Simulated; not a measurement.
The calculation used an electronic-structure code, DFT PBE, scalar-relativistic, plane waves, PAW. All cells share a 420 eV cutoff and Γ-centred k meshes spaced about 0.3 Å⁻¹ or finer (0.25 for metals, 2π included). No spin polarisation in the final relaxations.

These are static total energies at zero pressure. All come from trial cells, and lower structures may exist.

Question: Which of these relaxed structures of Hf3SnS4 is the lowest in energy?
A. Space group P-6m2 (No. 187), hexagonal, a = 7.077 Å, c = 3.493 Å. Around Hf lie 6 S at 2.59–2.74 Å, 6 Hf at 3.42–3.65 Å and 2 Sn at 3.54 Å; Sn has 6 S at 2.84 Å, 2 Sn at 3.49 Å and 6 Hf at 3.54 Å; S on a site of symmetry mm2 has 4 Hf at 2.59 Å and 2 Sn at 2.84 Å; S on a site of symmetry -6m2 has 6 Hf at 2.74 Å.
B. Space group P-3m1 (No. 164), trigonal, a = 3.623 Å, c = 17.827 Å. Hf on a site of symmetry -3m is surrounded by 6 S at 2.55 Å; Hf on a site of symmetry 3m is surrounded by 3 S at 2.51 Å and 3 Sn at 3.03 Å; Sn has 6 Hf at 3.03 Å; around S on its first site lie 3 Hf at 2.55 Å; 1 more site not described.
C. Space group P3m1 (No. 156), trigonal, a = 3.622 Å, c = 17.749 Å. Hf on its first site is surrounded by 6 S at 2.55 Å; Hf on its second site is surrounded by 3 S at 2.51 Å and 3 Sn at 3.03 Å; Sn is surrounded by 6 Hf at 3.03 Å; S on its first site has 3 Hf at 2.55 Å; 4 more sites not described.

Answer: C. It has space group P3m1 (No. 156); the next, B, with space group P-3m1 (No. 164), lies 17 meV/atom higher. Counting S atoms around Hf and Sn (those within 1.25 times the shortest such distance or 1.15 times the sum of covalent radii; the shortest distance is added where it is long for a bond; a slash parts the counts of unlike sites), the lowest and the next both have Hf 3/6, Sn 6 from 4.1 Å.

Weakly bound directions are ill-defined at this level, which has no dispersion term (P3m1, P-3m1), and this can change margins and order among such cells. Spin–orbit coupling, which can matter for Hf, is left out. With atoms moved at random, P3m1 came back. Without a clear test, and held by symmetry: P-3m1 and P-6m2.

Some types were kept out of the candidates beforehand, so the set may lack a known form.

Time and hardware: 6 of the runs behind this (PBE cell relaxation; inputs of 8 atoms) took 28 s to 7.4 min of wall time each (median 2.6 min), on one thread of Intel Xeon at 2.7 GHz. Launch command: `dft run input.yaml --threads 1 --pin off --max-ram 2560MiB --backend cpu --events-out ev --progress --plain --runs-dir out`. The hosts were shared, so the times are rough. The program was a development build.
